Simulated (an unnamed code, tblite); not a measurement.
AlBAs₂: GFN1-xTB, run from Python

These are simulated results from tblite 0.8.0, not measurements. The cell was built from a prototype and was relaxed with r2SCAN in plane waves (unnamed code). It may be hypothetical. All runs are without spin polarisation.

It is trigonal, R3m (No. 160); a = 3.694 Å, c = 18.573 Å in the conventional setting, 18.29 Å³ an atom. B is surrounded by 4 As at 2.07–2.23 Å; Al is surrounded by 4 As at 2.35–2.46 Å; As is surrounded by 3 B at 2.23 Å and 1 Al at 2.46 Å; As is surrounded by 1 B at 2.07 Å and 3 Al at 2.35 Å.

tblite solves periodic systems at the zone centre alone, so the script builds a cluster of 3×3×1 conventional cells (108 atoms), which folds in a coarse mesh of k points.

run.py reads:

```python
import json
from ase import Atoms
from ase.build import make_supercell
from ase.units import Bohr, GPa, Hartree
from tblite.interface import Calculator

atoms = Atoms(['B', 'Al', 'As', 'As'],
              cell=[[1.847173, 1.066466, 6.190991], [-1.847173, 1.066466, 6.190991], [-0.0, -2.132932, 6.190991]],
              scaled_positions=[[0.997857, -0.002143, -0.002143], [0.499295, 0.499295, 0.499295], [0.366694, 0.366694, 0.366694], [0.886154, 0.886154, 0.886154]],
              pbc=True)
cluster = make_supercell(atoms, [[0, 3, -3], [3, -3, 0], [-1, -1, -1]])
calc = Calculator('GFN1-xTB', cluster.numbers, cluster.positions / Bohr, lattice=cluster.cell[:] / Bohr, periodic=cluster.pbc)
calc.set('temperature', 0.02 / Hartree)
calc.set('max-iter', 150)
res = calc.singlepoint()
levels = res.get('orbital-energies') * Hartree
nv = round(res.get('orbital-occupations').sum() / 2)
cells = len(cluster) // len(atoms)
out = {'energy_per_cell': res.get('energy') * Hartree / cells, 'homo': levels[nv - 1], 'lumo': levels[nv],
       'stress': (-res.get('virial') * Hartree / cluster.get_volume() / GPa).tolist(), 'charges': res.get('charges')[:len(atoms)].tolist(), 'electrons': 2 * nv / cells}
json.dump(out, open('results.json', 'w'))
for key, value in out.items():
    print(key, value)
```

Command: `python run.py`.

What it printed:

```
------------------------------------------------------------
  cycle        total energy    energy error   density error
------------------------------------------------------------
      1     -200.3383723749  -2.0033173E+02   5.6223276E-01
      2     -187.4245648879   1.2913807E+01   5.4176670E-01
      3     -183.6576502147   3.7669147E+00   4.6872855E-01
      4     -86.92580758143   9.6731843E+01   8.1578422E-01
      5     -203.1540194905  -1.1622821E+02   6.5313637E-02
      6     -203.4273635966  -2.7334411E-01   3.7284185E-02
      7     -203.4543290806  -2.6965484E-02   2.4228800E-02
      8     -203.4232449533   3.1084127E-02   2.4273379E-02
      9     -203.4890251821  -6.5780229E-02   1.6443526E-02
     10     -203.3565830752   1.3244211E-01   2.0289560E-02
     11     -203.4963235946  -1.3974052E-01   6.7487528E-03
     12     -203.5093489954  -1.3025401E-02   4.0159969E-03
     13     -203.5115521027  -2.2031074E-03   3.0206412E-03
     14     -203.5117942275  -2.4212477E-04   2.7077975E-03
     15     -203.5119282839  -1.3405644E-04   2.3783059E-03
     16     -203.5123910979  -4.6281391E-04   6.0108569E-04
     17     -203.5124216418  -3.0543920E-05   3.0357805E-04
     18     -203.5124377077  -1.6065891E-05   1.3325322E-04
     19     -203.5124399088  -2.2011027E-06   9.7312036E-05
     20     -203.5124397190   1.8979793E-07   8.5432686E-05
     21     -203.5124411780  -1.4590369E-06   3.9932645E-05
     22     -203.5124414091  -2.3106128E-07   9.2235194E-06
------------------------------------------------------------

energy_per_cell -205.10576310902746
homo -7.415481992785904
lumo -7.415481074932347
stress [[0.29926427571020286, -1.3216509836874409e-06, -2.3618622284885303e-09], [-1.3216509848186974e-06, 0.2992642542549599, 2.151555271518514e-06], [-2.3618623812834305e-09, 2.1515552712597095e-06, -6.845965943650251]]
charges [-0.0935362992898936, -0.05890261493630278, 0.08568240561334696, 0.06675359141111231]
electrons 16.0
```

The cycle table is in hartree for the whole cluster, and the lines after it are in eV (the energy for one cell). The printed stress is in GPa and positive in compression, and the pressure is its mean diagonal.

GFN1-xTB gives no gap at the points read. On the same cell, plane-wave PBE (unnamed code, 8×8×8 k points and the special points) gives a gap of 0.56 eV and r2SCAN a gap of 0.83 eV; on shared hosts these took about 14 and 28 core-seconds on the 4-atom cell. Semilocal gaps usually lie below measured ones. This method closes a gap that PBE finds, a failure in kind.

The same script was run on cells scaled at fixed shape and fractional coordinates:

```json
{"volume (Å³/atom)": "16.10", "energy (meV/atom)": "45.5", "pressure (GPa, positive in compression)": "11.32", "gap (eV)": "0.76"}
{"volume (Å³/atom)": "17.20", "energy (meV/atom)": "-0.3", "pressure (GPa, positive in compression)": "2.62", "gap (eV)": "0.26"}
{"volume (Å³/atom)": "18.29", "energy (meV/atom)": "0.0", "pressure (GPa, positive in compression)": "-2.08", "gap (eV)": "0.00"}
{"volume (Å³/atom)": "19.39", "energy (meV/atom)": "29.4", "pressure (GPa, positive in compression)": "-6.28", "gap (eV)": "0.00"}
{"volume (Å³/atom)": "20.49", "energy (meV/atom)": "83.3", "pressure (GPa, positive in compression)": "-9.26", "gap (eV)": "0.00"}
```

The pressure crosses zero near 17.8 Å³/atom, but the curve is too rough for a fit.

xTB was fitted mostly to molecules, and a small cluster samples few k points, so gaps, pressures and kinks along a curve can be far from a solid's.

Spin-orbit coupling is left out.
